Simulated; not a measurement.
**CsCl-type AcP**

The computed numbers are results of PBE, scalar-relativistic (no spin polarisation) in a plane-wave PAW code at 600 eV, Γ-centred 10×10×10 mesh, 0.05 eV Gaussian smearing; PAW files: the program's generated set soft_2.

```
Ac P
1.0
     3.76914    0.00000    0.00000
     0.00000    3.76914    0.00000
     0.00000    0.00000    3.76914
Ac P
1 1
Direct
  0.00000 0.00000 0.00000
  0.50000 0.50000 0.50000
```

The structure was built from a prototype; whether the compound forms in it isn't claimed.

The geometry was relaxed with PBE and stays fixed; the gap of the first row includes a band path, the others are on their meshes. A negative pressure means that the level wants a smaller cell.

| level | k-mesh | gap (eV) | P (GPa) | f electrons (Löwdin) | rough cost (core-min) |
| --- | --- | --- | --- | --- | --- |
| PBE | 10×10×10 | metal | 0.0 | 0.58 | – |
| r²SCAN | 10×10×10 | metal | 0.5 | 0.58 | 0.25 |
| PBEsol | 10×10×10 | metal | -2.9 | 0.58 | 0.13 |
| PBE with spin–orbit coupling | 10×10×10 | metal | -0.2 | 0.55 | 0.8 |

(1) What do the gap and the pressure become under LDA (10×10×10)?

Answer:

(1) Gap zero (metallic), pressure -4.3 GPa; cost of the order of 7 core-seconds.

**Why the levels differ.**

To first order a pressure P at this geometry moves the equilibrium volume by ΔV/V ≈ P/B0, with B0 = 66 GPa from PBE's equation of state: r²SCAN 0.54/66.3 = +0.8 %, about 27.0 Å³/atom; PBEsol −2.94/66.3 = −4.4 %, about 25.6 Å³/atom; LDA −4.30/66.3 = −6.5 %, about 25.0 Å³/atom (from 26.77). These are estimates, not relaxations, and those over 6 % overshoot where the cell shrinks, since it stiffens.

The pressures rise from LDA over PBEsol to PBE. The gradient terms favour an uneven density and so weaken the binding; PBEsol's are smaller than PBE's, and LDA has none.

Pressures are a third of the stress tensor's trace; costs are rough, on shared cores.
